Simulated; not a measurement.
YN built on the zincblende prototype, relaxed with r2SCAN, was run under altered settings. All numbers are computed, without spin polarisation but where a row says otherwise.

```
CELL_PARAMETERS angstrom
0.00000 2.63372 2.63372
2.63372 0.00000 2.63372
2.63372 2.63372 0.00000
ATOMIC_POSITIONS crystal
Y 0.00000 0.00000 0.00000
N 0.25000 0.25000 0.25000
```

The base run's other keys:
```yaml
kpoints:
  mp_grid: { grid: [4, 4, 4] }
hamiltonian:
  xc: hse06
scf:
  occupations: { method: fixed }
  n_extra_bands: 4
```

It takes 12 iterations with 725 plane waves at 420 eV and 8 k points, and leaves a mean stress of -1.07 GPa. The gap over this mesh is 3.059 eV.

Outcomes, with energy and stress as changes against the base:

| setting | outcome | ΔF (meV/atom) | Δ mean stress (GPa) | gap on the mesh (eV) | iterations |
| --- | --- | --- | --- | --- | --- |
| scf.exx.singularity: regularized | converged | -0.5 | 0.0 | 3.059 | 12 |
| PBE hybrid, exx coeff 0.75, unscreened | converged | – | -2.8 | 7.460 | 21 |
| PBE hybrid, exx coeff 0.05, omega 0.5 1/Å | converged | – | +1.3 | 2.173 | 11 |
| PBE hybrid, exx coeff -0.2, omega 0.5 1/Å | refused | – | – | – | – |
| scf.convergence.dr2_threshold: 1.0 | converged, warned | 0.0 | 0.0 | 3.059 | 17 |

A dash marks a value that wasn't obtained or can't be compared. Stress is positive in compression.

- PBE hybrid, exx coeff 0.75, unscreened. That is 75 % exact exchange, at all ranges, against HSE06's 25 % screened at 0.208 1/Å. The mean stress moves by -2.8 GPa and the gap on the mesh by +4.401 eV (to 7.460). Totals of different functionals aren't comparable.
- PBE hybrid, exx coeff 0.05, omega 0.5 1/Å. That is 5 % exact exchange, screened with ω = 0.5 1/Å, against HSE06's 25 % screened at 0.208 1/Å. The mean stress moves by +1.3 GPa and the gap on the mesh by -0.886 eV (to 2.173). Totals of different functionals aren't comparable.
- PBE hybrid, exx coeff -0.2, omega 0.5 1/Å. It is rejected at once. Error: invalid value for `hamiltonian.xc.exx.coeff`: must be finite and in (0, 1]; got -0.2
- scf.convergence.dr2_threshold: 1.0. It converges in 17 iterations against the base's 12. Even so loose a threshold leaves the results unchanged here, which can't be counted on. Warned: force scf threshold loose.

Within 1 meV an atom, 0.1 GPa and 0.005 eV of the base stay: scf.exx.singularity: regularized; scf.convergence.dr2_threshold: 1.0.

The meshes of the hybrids are coarse, so their gaps aren't converged to the digits shown.

Time and hardware: 5 of the runs behind this (inputs of 2 atoms) took 21 to 26 s of wall time each (median 22 s), on 4 threads (processor not recorded). Among them: HSE06 single point, 22 s. Launch command: `dft run input.yaml --threads 4 --pin off --max-ram 3686MiB --backend cpu --events-out ev --progress --plain --runs-dir out`. The program was a development build.
